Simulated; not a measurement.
**ThTeO (PbFCl type): a single-point run**

Aim: a sound single-point run of ThTeO (PbFCl type). The structure is shown as the input types it.

Program: an electronic-structure code. Level of theory: DFT PBE, scalar-relativistic, plane waves, PAW. These are calculated values, not measurements.

2 further runs of the same task are left out: 1 that didn't finish, 1 set aside as unsound or not needed.

## (1) The structure to begin with

Symmetry: P4/nmm, No. 129, tetragonal system. The conventional cell has a = 4.037 Å, b = 4.037 Å, c = 9.126 Å, α = 90.00°, β = 90.00°, γ = 90.00°. Th (site symmetry 4mm) is surrounded by 4 O at 2.41 Å and 4 Te at 3.29 Å. O (site symmetry -4m2) is surrounded by 4 Th at 2.41 Å. Around Te (site symmetry 4mm) lie 4 Th at 3.29 Å.

Coordinates:

```cif
data_structure
_symmetry_space_group_name_H-M 'P 1'
_symmetry_Int_Tables_number 1
_cell_length_a 4.0365
_cell_length_b 4.0365
_cell_length_c 9.1256
_cell_angle_alpha 90.000
_cell_angle_beta 90.000
_cell_angle_gamma 90.000
_cell_volume 148.69
loop_
_atom_site_label
_atom_site_type_symbol
_atom_site_fract_x
_atom_site_fract_y
_atom_site_fract_z
_atom_site_occupancy
Th1 Th 0.50000 0.00000 0.14467 1
Th2 Th 0.00000 0.50000 0.85533 1
O1 O 0.00000 0.00000 0.00000 1
O2 O 0.50000 0.50000 0.00000 1
Te1 Te 0.50000 0.00000 0.67516 1
Te2 Te 0.00000 0.50000 0.32484 1
```

## (2) The calculation

Input file input.yaml:

```yaml
crystal:
  lattice:
    - [4.036533955, 0.0, 0.0]
    - [0.0, 4.036533955, 0.0]
    - [0.0, 0.0, 9.125599634]
  atoms:
    - { symbol: Th, position: [0.5, 0.0, 0.1446681174] }
    - { symbol: Th, position: [0.0, 0.5, 0.8553318826] }
    - { symbol: O, position: [0.0, 0.0, 0.0] }
    - { symbol: O, position: [0.5, 0.5, 0.0] }
    - { symbol: Te, position: [0.5, 0.0, 0.6751551325] }
    - { symbol: Te, position: [0.0, 0.5, 0.3248448675] }
basis:
  ecutwfc: 420
  ecutrho_ratio: 4
kpoints:
  mp_grid: { grid: [8, 8, 4] }
hamiltonian:
  xc: pbe
scf:
  occupations: { method: gaussian, width: 0.05 }
  mixing: { algorithm: anderson, beta: 0.005, ndim: 1 }
  max_iter: 80
output:
  forces: true
  stress: true
```

Launch:

```sh
$ dft run input.yaml --threads 4 --pin off --max-ram 8192MiB --backend cpu --events-out ev --progress --plain --runs-dir out
```

What happens when this is run?

The run converged and reported no error. That alone doesn't make the input a sound one.

In the input, scf.mixing.algorithm is anderson; scf.mixing.beta is 0.005; scf.mixing.ndim is 1. What could go wrong: mixing too weak. The residual crept for many cycles and then fell at once, which so weak a step can't do by itself: the program changed its mixing. Several mixing settings were changed at once, so this run can't tell how much each is to blame.

To check: delete scf.mixing.algorithm, scf.mixing.beta and scf.mixing.ndim (the default then holds).

Cost: of two timed runs behind this (inputs of 6 atoms), the shorter took 28 s of wall time and the longer 32 s, on 4 threads of Arm Neoverse V2. For example: PBE single point, 28 s. The hosts were shared, so the times are rough. The program was a development build.
